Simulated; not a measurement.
Charge transition levels of N started on an Al site in zincblende AlN

Supercell of 64 atoms (a = 8.755 Å, b = 8.755 Å, c = 8.755 Å, α = 90.00°, β = 90.00°, γ = 90.00°), the single k point (¼, ¼, ¼) without its symmetry partners, the program with PAW and plane waves, without spin–orbit coupling. Each charge state was relaxed with PBEsol; other functionals are single points on PBEsol atoms; where several starts ran, each row takes the lowest. The valence top and gap of the host come from its small cell on a dense mesh, with the band extrema sought between the mesh points, lined up by the mean potential. Energies hold the monopole and alignment terms (assumed dielectric constant 8.5) and put the Fermi level at the host's valence top.

PBEsol (host gap 3.19 eV):

| charge | energy less that of q = −1 (eV) | moment (μB) | nearest atoms to the placed atom or the middle of the vacant sites (Å) |
| --- | --- | --- | --- |
| −1 | 0.000 | 1.0 | N 1.33, N 2.27, N 2.31, Al 2.55 |
| −2 | 3.036 | 0 (no spin) | N 1.46, N 2.20, Al 2.26, N 2.26 |

Q: Where do the PBEsol transition levels lie? A level (q/q′) is [E(q′) − E(q)]/(q − q′).

A: Among the charges computed, from the valence top: (−1/−2) at 3.04 eV.

Q: With a host gap of 4.55 eV, estimate where HSE06 puts the levels of the charges −1, −2.

A: Among the charges computed, from the valence top: (−1/−2) at 3.87 eV.

HSE06 (host gap 4.55 eV):

```tsv
charge	energy less that of q = −1 (eV)	moment (μB)	nearest atoms to the placed atom or the middle of the vacant sites (Å)
−1	0.000	1.0	N 1.33, N 2.27, N 2.31, Al 2.55
−2	3.873	0 (no spin)	N 1.46, N 2.20, Al 2.26, N 2.26
```

Q: By HSE06 the formation energies against the elements at the valence top are 13.95 eV (q = −1), 17.84 eV (q = −2). Which of these states is stable with the Fermi level 2.27 eV above the valence top?

A: E(q) + q·E_F gives 11.68 eV (q = −1), 13.30 eV (q = −2), so q = −1 (charges beyond the list could lie lower).

A level within a few tenths of an eV of an edge may be shallow, or near the edge only because that functional's gap is too small. A cell of this size at one k point can't place a shallow carrier.

The placed N atom has bonded to one neighbouring N rather than sitting as a simple substitute for Al. Its shortest contact grows from 1.33 Å at q = −1 to 1.46 Å at q = −2, from between a double and a single N–N bond to about a single bond. This suggests that the added electron enters an N–N π* orbital, half filled at q = −1, which would also account for the moment there.

HSE06 puts (−1/−2) high in the gap, as a deep acceptor level clear of the conduction edge. In PBEsol it lies too near that edge to be called deep. Between these two charges, then, the second electron is bound only in strongly n-type material.

The formation energy of 11.68 eV at a Fermi level of 2.27 eV reflects the cost of putting an anion among anions. N-rich conditions would lower it, but probably not enough for a meaningful equilibrium concentration. A triplet at q = −2 remains untested and, if lower in energy, would move the level down.

Wall times, where recorded: PBEsol single point (4 runs), 0.7 to 13 s each on 7 to 8 threads, plus one NVIDIA GB300 GPU for one of the runs; HSE06 single point (6 runs), 11 s to 6.2 min each on 7 to 8 threads, plus one NVIDIA GB300 GPU for one of the runs; PBEsol relaxation (2 runs, 64 atoms), 46 s to 2.6 min each on 7 threads. They ran on 7 to 8 threads of Arm Neoverse V2 (where recorded), plus one NVIDIA GB300 GPU for 2 of the runs. Launch command of the longest: `dft run in.yaml --threads 7 --pin off --max-ram 13300MiB --runs-dir r --events-out ev --progress --plain`. The times give a sense of scale, and aren't a controlled comparison. Some machines were shared, so the times are rough. The program was a development build.
